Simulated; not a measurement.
# V-51 NMR of the central transition in YVO4

Cell: a COD entry whose atoms were relaxed with PBE, the cell held.

```cif
data_YVO4
_symmetry_space_group_name_H-M 'I4_1/amd:1'
_symmetry_Int_Tables_number 141
_cell_length_a 7.1260
_cell_length_b 7.1260
_cell_length_c 6.1790
_cell_angle_alpha 90.000
_cell_angle_beta 90.000
_cell_angle_gamma 90.000
loop_
_atom_site_label
_atom_site_type_symbol
_atom_site_symmetry_multiplicity
_atom_site_Wyckoff_symbol
_atom_site_fract_x
_atom_site_fract_y
_atom_site_fract_z
Y Y 4 a 0.0000 0.0000 0.0000
V V 4 b 0.0000 0.0000 0.5000
O O 16 h 0.0000 0.1855 0.3250
```

One atom of each set is listed; the run and its k-mesh use a cell of 12 atoms with edges of 5.91, 5.91, 5.91 Å.

Method: Kohn–Sham DFT, r2SCAN, plane waves and PAW, scalar-relativistic, 500 eV cutoff, Γ-centred 5×5×5 k-points, Fermi–Dirac smearing 0.02 eV.

V-51 has I = 7/2 and Q = -52.00 mb (Pyykkö 2018); at 18.8 T its Larmor frequency is ν₀ = 210.8 MHz. Only the quadrupole interaction is simulated: positions count from each site's isotropic chemical shift, and J coupling is left out, as are shift anisotropy and dipolar coupling, which fast spinning averages.

Simulated pattern of one V site (fast magic-angle spinning, Gaussian broadening 0.03 kHz):

```json
{"offset (kHz)": "-0.6274", "height": "0"}
{"offset (kHz)": "-0.6089", "height": "2"}
{"offset (kHz)": "-0.5905", "height": "5"}
{"offset (kHz)": "-0.5720", "height": "6"}
{"offset (kHz)": "-0.5535", "height": "6"}
{"offset (kHz)": "-0.5350", "height": "6"}
{"offset (kHz)": "-0.5166", "height": "6"}
{"offset (kHz)": "-0.4981", "height": "6"}
{"offset (kHz)": "-0.4796", "height": "6"}
{"offset (kHz)": "-0.4611", "height": "7"}
{"offset (kHz)": "-0.4427", "height": "7"}
{"offset (kHz)": "-0.4242", "height": "7"}
{"offset (kHz)": "-0.4057", "height": "11"}
{"offset (kHz)": "-0.3872", "height": "43"}
{"offset (kHz)": "-0.3687", "height": "81"}
{"offset (kHz)": "-0.3503", "height": "68"}
{"offset (kHz)": "-0.3318", "height": "52"}
{"offset (kHz)": "-0.3133", "height": "46"}
{"offset (kHz)": "-0.2948", "height": "43"}
{"offset (kHz)": "-0.2764", "height": "41"}
{"offset (kHz)": "-0.2579", "height": "41"}
{"offset (kHz)": "-0.2394", "height": "40"}
{"offset (kHz)": "-0.2209", "height": "41"}
{"offset (kHz)": "-0.2025", "height": "43"}
{"offset (kHz)": "-0.1840", "height": "45"}
{"offset (kHz)": "-0.1655", "height": "48"}
{"offset (kHz)": "-0.1470", "height": "53"}
{"offset (kHz)": "-0.1286", "height": "64"}
{"offset (kHz)": "-0.1101", "height": "89"}
{"offset (kHz)": "-0.0916", "height": "100"}
{"offset (kHz)": "-0.0731", "height": "39"}
{"offset (kHz)": "-0.0547", "height": "3"}
```

Q: Which |C_Q| and η does the pattern imply?

A: The pattern spans 0.517 kHz before broadening and its centre of gravity is at -0.241 kHz, which fixes P_Q; the places of the horns and steps fix η. That gives P_Q = 4.47 MHz, |C_Q| = 4.47 MHz and η = 0.00. The sign of C_Q can't be read from the pattern.

An axis of threefold or higher order runs through V, so V_zz lies along it and η is zero.

At this cell the principal stresses reach 5 GPa in size with r2SCAN, which can matter for small gradients. The largest force is 0.4 eV/Å, so the atoms aren't at the calculated equilibrium and relaxing them would move these values. The database positions were far from equilibrium, so the relaxed structure may not be the compound's real one.

Timing: the run behind this (12 atoms in its input) took 31 s (wall time) on one thread of Arm Neoverse V2. The command was `dft run input.yaml --threads 1 --pin off --max-ram 2560MiB --backend cpu --events-out ev --progress --plain --runs-dir out`. The host was shared with other jobs. The program was a development build.
